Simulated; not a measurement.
Computed with an electronic-structure code, DFT PBE, scalar-relativistic, plane waves, PAW. Settings: cutoff 420 eV, Γ-centred meshes spaced at most about 0.3 Å⁻¹, and about 0.25 Å⁻¹ or finer for metals (2π included), Gaussian smearing. No spin polarisation.

Energies over the elements count from the elements' standard structures at the same level (N₂ as a molecule), with no fitted energy shifts.

Temperature and zero-point effects are left out. Only the structures computed here compete, so a lower one can exist. Spin–orbit coupling, which can matter for Ta, is left out.

A search for Ta2SiN2 gave 5 distinct relaxed structures. Coordination counts N atoms around Si and Ta (those within 1.25 times the shortest such distance or 1.15 times the sum of covalent radii; the shortest distance is added where it is long for a bond). Cells relaxed within their symmetry can be saddle points.

Task: What is the best candidate for Ta2SiN2?

Result: The one with space group P6_3/mmc (No. 194), reached from: Sc2SO2 type (P6_3/mmc). It has a = 3.482 Å, c = 12.776 Å, 13.4 Å³/atom, no gap on the mesh. Ta has 4 N at 2.08–2.20 Å and 3 Si at 2.72 Å; Si has 6 Ta at 2.72 Å and 6 N at 3.10 Å; N is surrounded by 4 Ta at 2.08–2.20 Å, 3 N at 2.61 Å and 3 Si at 3.10 Å. Its energy over the elements is −0.59 eV/atom. It lies below the elements, which doesn't yet make it stable against other compounds or structures. An observed structure of this formula, if there is one, may be missing.

```
CELL_PARAMETERS angstrom
3.48199 0.00000 0.00000
-1.74100 3.01549 0.00000
0.00000 0.00000 12.77580
ATOMIC_POSITIONS crystal
Ta 0.33333 0.66667 0.89327
Ta 0.66667 0.33333 0.39327
Ta 0.33333 0.66667 0.60673
Ta 0.66667 0.33333 0.10673
Si 0.00000 0.00000 0.25000
Si 0.00000 0.00000 0.75000
N 0.33333 0.66667 0.06509
N 0.66667 0.33333 0.56509
N 0.33333 0.66667 0.43491
N 0.66667 0.33333 0.93491
```

Task: How much higher is the F222 structure with 12.7 Å³/atom and coordination Ta 2, Si 4 (reached from: MnH2O2 type (P1), changed on relaxing)?

Result: 22 meV/atom. It has no gap on its mesh.

Task: How much higher is the P-3m1 structure with 13.5 Å³/atom and coordination Ta 4, Si 6 from 3.1 Å (reached from: a cell proposed by chemical analogy)?

Result: 56 meV/atom. It has no gap on its mesh.
